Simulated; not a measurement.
A trial cell of PdPtC6N6, before relaxation:

```cif
data_structure
_symmetry_space_group_name_H-M 'P 1'
_symmetry_Int_Tables_number 1
_cell_length_a 7.2365
_cell_length_b 7.2365
_cell_length_c 7.2365
_cell_angle_alpha 60.000
_cell_angle_beta 60.000
_cell_angle_gamma 60.000
_cell_volume 267.96
loop_
_atom_site_label
_atom_site_type_symbol
_atom_site_fract_x
_atom_site_fract_y
_atom_site_fract_z
_atom_site_occupancy
Pd1 Pd 0.50000 0.50000 0.50000 1
Pt1 Pt 0.00000 0.00000 0.00000 1
C1 C 0.81268 0.18732 0.18732 1
C2 C 0.18732 0.81268 0.18732 1
C3 C 0.18732 0.18732 0.81268 1
C4 C 0.18732 0.81268 0.81268 1
C5 C 0.81268 0.18732 0.81268 1
C6 C 0.81268 0.81268 0.18732 1
N1 N 0.69836 0.30164 0.30164 1
N2 N 0.30164 0.69836 0.30164 1
N3 N 0.30164 0.30164 0.69836 1
N4 N 0.30164 0.69836 0.69836 1
N5 N 0.69836 0.30164 0.69836 1
N6 N 0.69836 0.69836 0.30164 1
```

Method: DFT PBE, scalar-relativistic, plane waves, PAW. Cutoff 420 eV, Gaussian smearing, Γ-centred meshes. Cell and atoms relax first on a coarse mesh and then on a converged one. In between, the cell is made exact in the group found at 0.06 Å. The steps can't lower the symmetry of their start. Collinear spin is switched on along the way, since trial moments persisted in a coarse test.

A guess keeps its type if space group and coordination stay and the shape of the cell changes little (axis ratios within about 15 %, angles within 6°); the volume may change.

Question: Does this structure survive the relaxation?

Answer: It keeps its type. The symmetry stays Fm-3m (No. 225). The volume per atom grows by 15.9 %, from 19.1 to 22.2 Å³. The shortest distance goes from 1.17 Å (C–N) to 1.16 Å (C–N). Counting neighbours within 15 % of an atom's shortest distance, the start has C 1, N 1, Pd 6, Pt 6 and the end C 1, N 1, Pd 6, Pt 6.

Energies over the elements count from the elements' standard structures at the same level (N₂ as a molecule), with no fitted energy shifts.

Question: At what energy does it end?

Answer: +0.513 eV/atom. The separate elements lie lower, so it is unstable against them.

The last run used collinear spin, a 6×6×6 mesh for its 14-atom cell and Gaussian smearing of 0.02 eV. These runs have no spin–orbit coupling, which can matter for Pt. The reference form of C is held partly by dispersion forces, which this level lacks. The magnetic state reached may not be the lowest. Symmetry constrained the relaxation, so the result can be a saddle point.

Wall time of the runs with 14 atoms in the input, where recorded: PBE single point, 22 s; PBE cell relaxation (2 runs), 98 s to 2.2 min each. They ran on one thread of Intel Xeon Platinum 8488C (Sapphire Rapids). Launch command: `dft run input.yaml --threads 1 --pin off --max-ram 2560MiB --backend cpu --events-out ev --progress --plain --runs-dir out`. The times give a sense of scale, and aren't a controlled comparison. The hosts were shared, so the times are rough. The program was a development build.
